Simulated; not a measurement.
NbN (NiAs type) under strong compression

```yaml
crystal:
  lattice:
    - [2.93321, 0.00000, 0.00000]
    - [-1.46660, 2.54023, 0.00000]
    - [0.00000, 0.00000, 5.86476]
  atoms:
    - { symbol: Nb, position: [0.00000, 0.00000, 0.00000] }
    - { symbol: Nb, position: [0.00000, 0.00000, 0.50000] }
    - { symbol: N, position: [0.33333, 0.66667, 0.25000] }
    - { symbol: N, position: [0.66667, 0.33333, 0.75000] }
```

The cell comes from a relaxation on PAW files under the same functional, begun from a prototype that needn't be the stable phase.

Its volume is scaled, and at each volume shape and atoms are relaxed on PAW files; all methods then take that cell.

Level of theory: DFT with PBE, scalar-relativistic, in the program; a Γ-centred 11×11×6 k mesh, Fermi–Dirac smearing of 0.05 eV, no spin polarisation. LAPW: all electrons, basis error target 1 meV/atom; PAW: frozen-core files, cutoff 420 eV; crystal datasets: all electrons, by PAW datasets that the program makes for each cell; norm-conserving: pseudopotentials, cutoff 1240 eV; PAW (cutoff 300 eV): frozen-core files, cutoff 300 eV.

Energies are extrapolated to zero smearing and count from the unscaled cell; pressure is positive in compression; gaps take the mesh and a band path. No temperature or zero-point motion is included.

```tsv
V/V0	V (Å³/atom)	P LAPW (GPa)	ΔE LAPW (eV/atom)	P PAW − LAPW (GPa)	ΔE PAW − LAPW (meV/atom)	space group	shortest distance (Å)
1.00	10.92	0.03	0.000	-0.03	0.0	P6_3/mmc	2.240
0.94	10.27	21.4	0.041	-0.02	-0.1	P6_3/mmc	?
0.88	9.61	51.0	0.186	-0.03	-0.3	P6_3/mmc	2.150
0.80	8.74	108.5	0.610	-0.06	-0.6	P6_3/mmc	2.086
0.72	7.87	197.9	1.427	-0.15	-1.2	P6_3/mmc	?
0.64	6.99	338.7	2.862	-0.32	-2.6	P6_3/mmc	1.946
0.55	6.01	602.2	5.674	-0.78	-6.2	P6_3/mmc	1.861
```

(1) Fill in "shortest distance (Å)" for the row "0.72".

(2) Give the missing entry: row "0.94", column "shortest distance (Å)".

(3) Fit the Vinet equation to the LAPW pressures over the whole range, with residuals weighted by 1/(|P| + 0.03·Pmax).

(4) From the table, what is the rise of the enthalpy H = E + pV up to the last row, and how stiff is the crystal between the last two rows?

(5) At the smallest volume, how far do crystal datasets and norm-conserving and PAW (cutoff 300 eV) lie from LAPW in pressure?

(6) How do the Löwdin populations by LAPW change from the unscaled cell to the last row?

## Answers

(1) 2.017.

(2) 2.196.

(3) V0 = 10.93 Å³/atom, B0 = 304 GPa and B0′ = 4.32, and the fit misses no point by more than 1.6 GPa. A fit over so wide a range pins B0 less well than one near rest.

(4) ΔH = 5.674 eV + (602.2 GPa × 6.01 Å³ − 0.03 GPa × 10.92 Å³) × 0.006242 eV/(GPa·Å³) = 28.26 eV/atom, of which pV makes 80 %. The mean bulk modulus there is −ΔP/Δln V = 1740 GPa.

(5) crystal datasets: 0.00 GPa; norm-conserving: +0.31 GPa; PAW (cutoff 300 eV): -2.65 GPa, on a LAPW pressure of 602.2 GPa.

(6) Nb 4s 1.93 → 1.84, Nb 5s 0.44 → 0.38, Nb 4p 5.98 → 5.92, Nb 4d 3.95 → 4.38, N 2s 1.51 → 1.31 electrons an atom. These are projections on the shells that the free atoms fill; 0.11 e a cell lies outside them at the start and 0.14 e at the end.

Run times: 17 timed runs behind this (inputs of 4 atoms) needed 1.4 to 41 s of wall time each (median 4.7 s), on one thread of Intel Xeon 6975P-C (Granite Rapids). Launch command: `dft run input.yaml --threads 1 --pin off --max-ram 3072MiB --backend cpu --events-out ev --progress --plain --runs-dir out`. The hosts were shared, so the times are rough. The program was a development build.
